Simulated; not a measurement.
A relaxed cell of Ag₂WS₄ is given with its symmetry left out. The cell was found from a structure generator's guess, not taken from experiment.

Level of theory: DFT PBE, scalar-relativistic, plane waves, PAW. Cutoff 420 eV, Γ-centred mesh, Gaussian smearing, no spin polarisation.

```xyz
7
Lattice="5.7653 0.0000 0.0000 0.0000 5.7653 0.0000 0.0000 0.0000 5.4797" Properties=species:S:1:pos:R:3 pbc="T T T"
Ag    0.0000    2.8827    2.7399
Ag    2.8827    0.0000    2.7399
W     0.0000    0.0000    0.0000
S     4.4438    4.4438    1.1996
S     1.3215    4.4438    4.2801
S     1.3215    1.3215    1.1996
S     4.4438    1.3215    4.2801
```

Energies over the elements count from the elements' standard structures at the same level, with no fitted energy shifts.

**Question.** What space group does it have?

**Answer.** P-42m (No. 111). Conventional cell: a = 5.765 Å, c = 5.480 Å. Around Ag lie 4 S at 2.56 Å; W is surrounded by 4 S at 2.22 Å; around S lie 1 W at 2.22 Å and 2 Ag at 2.56 Å.

**Question.** How far does it lie from the elements in energy?

**Answer.** −0.281 eV/atom.

**Question.** Is it a metal?

**Answer.** No, the gap on the 6×6×8 mesh is 0.22 eV.

**Question.** From what recipe could a structure generator have reached it?

**Answer.** One such recipe: species swapped into a database cell of Ag2HgI4 (P-42m, No. 111). Other recipes can lead to the same cell.

The last run used a 6×6×8 mesh (in the run's order of axes) for its 7-atom cell and Gaussian smearing of 0.01 eV. Spin–orbit coupling, which can matter for W, is left out. Kohn–Sham gaps at this level usually fall short of measured ones. The reference form of S is held partly by dispersion forces, which this level lacks. Small gaps are read on the mesh alone, and bands can cross between its points. A later test with randomly moved atoms came back to the same energy, though modes that don't fit the test's cell weren't probed. Another cell of the same search, in I-42m, lies 25 meV/atom lower, so this cell isn't the stable form at this level.

Run times: 3 of the runs behind this (PBE cell relaxation; inputs of 7 atoms) needed 17 s to 6.3 min of wall time each, on one thread of Intel Xeon Platinum 8259CL (Skylake/Cascade Lake). Launch command: `dft run input.yaml --threads 1 --pin off --max-ram 2560MiB --backend cpu --events-out ev --progress --plain --runs-dir out`. The hosts were shared with other jobs. The program was a development build.
